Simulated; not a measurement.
All numbers below come from an electronic-structure code, DFT PBE, scalar-relativistic, plane waves, PAW. Settings: cutoff 420 eV, Γ-centred meshes spaced at most about 0.3 Å⁻¹, and about 0.25 Å⁻¹ or finer for metals (2π included), Gaussian smearing. Cells run with spin keep no moment; the others have no spin polarisation.

All energies are static (0 K, no zero-point motion).

Two relaxed structures of Ni2SeF2:

1.

```
Ni Se F
1.0
     1.63960    0.94663    8.31919
    -1.63960    0.94663    8.31919
     0.00000   -1.89325    8.31919
Ni Se F
2 1 2
Direct
  0.77496 0.77496 0.77496
  0.22504 0.22504 0.22504
  0.50000 0.50000 0.50000
  0.07112 0.07112 0.07112
  0.92888 0.92888 0.92888
```

2.

```
Ni Se F
1.0
     3.28687    0.00000    0.00000
    -1.64343    2.84651    0.00000
     0.00000    0.00000    7.40745
Ni Se F
2 1 2
Cartesian
  1.6434 0.9488 2.2495
  0.0000 1.8977 5.1579
  0.0000 0.0000 3.7037
  0.0000 1.8977 1.3285
  1.6434 0.9488 6.0790
```

**Question.** Which is lower in energy, and by how much?

**Answer.** They are level within the accuracy (2 meV/atom apart, with cell 2 the lower in these runs). Cell 1 has space group R-3m (No. 166), 15.5 Å³/atom and a gap of 0.01 eV on its mesh; cell 2 has space group P-3m1 (No. 164), 13.9 Å³/atom and no gap. In cell 1, Ni has 3 F at 2.11 Å and 3 Se at 2.39 Å; Se has 6 Ni at 2.39 Å; around F lie 3 Ni at 2.11 Å. In cell 2, Ni has 3 F at 2.11 Å and 3 Se at 2.39 Å; around Se lie 6 Ni at 2.39 Å; F is surrounded by 3 Ni at 2.11 Å. Both come from invented guesses. The lowest form computed is the arrangement of cell 2 with opposed moments near 1.0 μB (P-3m1), 36 meV/atom below it.

For metals, differences of a few meV/atom aren't resolved. No dispersion correction is applied, so the spacing and binding between layers, chains or molecules are poorly described (R-3m, P-3m1), and this can change margins and order among such cells. A magnetic state wasn't ruled out in cells without spin, among them R-3m, P-3m1. No Hubbard U is applied to the 3d shell of Ni. Cells relaxed within their symmetry can be saddle points. Some types were kept out of the candidates beforehand, so the set may lack a known form.
